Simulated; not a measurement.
# Which starts lead to the lowest Cd₂ReGe₂Se cell?

Method: DFT PBE, scalar-relativistic, plane waves, PAW. The screen uses 420 eV, coarse Γ-centred meshes (up to 0.6 Å⁻¹ on the start cell), Gaussian smearing of 0.15 eV, tolerances of 0.08 eV/Å and 0.8 GPa and 16 steps at most, with the symmetry of each start kept. Magnetic atoms start with parallel moments. Energies are free energies per atom, good to about 0.1 eV/atom between metallic cells, end volumes are rough, and groups of ends are read at 0.1 Å.

The candidates are structure types from databases with the species swapped and random cells on Wyckoff sites, with guessed sizes. Not shown: 6 further candidates, unfinished, in doubt or set aside.

```tsv
#	made from	sites	V start (Å³/atom)
1	LaGdBr2O2 cell (P4mm)	Cd 1b, 1a; Re 1a; Ge 2c; Se 1b	19.8
2	BaTi2As2O cell (P4/mmm)	Cd 2g; Re 1c; Ge 2f; Se 1d	21.8
3	LiCeCu2P2 cell (P-3m1)	Cd 2d; Re 1b; Ge 2d; Se 1a	19.2
4	random sites (P6/mmm)	Cd 2c; Re 1b; Ge 2d; Se 1a	26.0
5	Li2MgCdP2 cell (P-4m2)	Cd 1b, 1d; Re 1a; Ge 2g; Se 1c	23.3
6	random sites (P6/mmm)	Cd 2c; Re 1b; Ge 2e; Se 1a	25.1
7	random sites (Immm)	Cd 4j; Re 2b; Ge 2a, 2c; Se 2d	23.0
8	random sites (P-6m2)	Cd 2g; Re 1e; Ge 2i; Se 1d	24.4
9	random sites (P-6m2)	Cd 2g; Re 1a; Ge 2h; Se 1d	22.9
10	random sites (P6mm)	Cd 2b; Re 1a; Ge 2b; Se 1a	22.5
11	Pr2FeSi2Ru cell (P-4m2)	Cd 2g; Re 1a; Ge 2g; Se 1b	23.4
12	random sites (P6/mmm)	Cd 2d; Re 1b; Ge 2c; Se 1a	24.8
13	Tb2ZnCuSi2 cell (Pmm2)	Cd 1a, 1b; Re 1c; Ge 1d, 1c; Se 1d	23.3
14	random sites (P-6m2)	Cd 2g; Re 1a; Ge 2h; Se 1f	24.2
15	random sites (P4/mmm)	Cd 1a, 1c; Re 1d; Ge 2h; Se 1b	23.0
16	random sites (P6/mmm)	Cd 2e; Re 1b; Ge 2c; Se 1a	24.5
17	SrEuP2Pt2 cell (P-3m1)	Cd 2d; Re 1a; Ge 2d; Se 1b	21.9
```

**Question.** What does the screen give?

**Answer.** The lowest end has space group P-6m2 (No. 187) and 21.2 Å³/atom; only candidate 14 reaches it. The lowest start before relaxing, candidate 13, ends 0.27 eV/atom higher, so unrelaxed energies would have misled. 1 other end lies within 0.1 eV/atom of it, so the top isn't resolved yet.

| # | E start (eV/atom) | E end (eV/atom) | end group | V end (Å³/atom) | finished | same end as |
| --- | --- | --- | --- | --- | --- | --- |
| 14 | 0.91 | 0.00 | P-6m2 | 21.2 | yes | - |
| 9 | 2.25 | 0.06 | P-6m2 | 21.5 | yes | - |
| 1 | 1.02 | 0.14 | P4mm | 21.2 | yes | - |
| 17 | 1.15 | 0.27 | P-3m1 | 21.5 | yes | - |
| 13 | 0.43 | 0.27 | Pmm2 | 24.5 | yes | - |
| 3 | 0.82 | 0.29 | P-3m1 | 20.5 | yes | 17 |
| 5 | 0.51 | 0.38 | P-4m2 | 21.4 | yes | - |
| 7 | 3.49 | 0.39 | I4/mmm | 24.4 | yes | - |
| 11 | 0.66 | 0.44 | P-4m2 | 20.6 | yes | - |
| 2 | 1.62 | 0.48 | P4/mmm | 23.6 | yes | - |
| 10 | 0.92 | 0.50 | P6mm | 19.9 | stopped early | - |
| 8 | 0.58 | 0.51 | P-6m2 | 22.0 | yes | - |
| 4 | 0.69 | 0.51 | P6/mmm | 20.3 | yes | - |
| 12 | 1.57 | 0.61 | P6/mmm | 21.0 | yes | - |
| 15 | 1.07 | 0.67 | P4/mmm | 24.5 | yes | - |
| 16 | 3.32 | 1.37 | P6/mmm | 37.7 | yes | - |
| 6 | 2.20 | 1.45 | P6/mmm | 37.2 | yes | - |

Energies count from the lowest end; groups are read at 0.1 Å. Cells stopped early, at the step cap or the time limit, are upper bounds. Ends are matched loosely, so a merged end can be a slightly distorted copy, and ends listed apart can be strained forms of one structure.

Spin–orbit coupling, which can matter for Re, is left out. The starting moments died out in most of the four lowest ends; another start or a finer mesh might hold them. The runs shown took about 46 CPU minutes on Arm Neoverse V1, a shared host. Some structure types and database cells were kept out of the candidates from the start, so a known form may be missing.
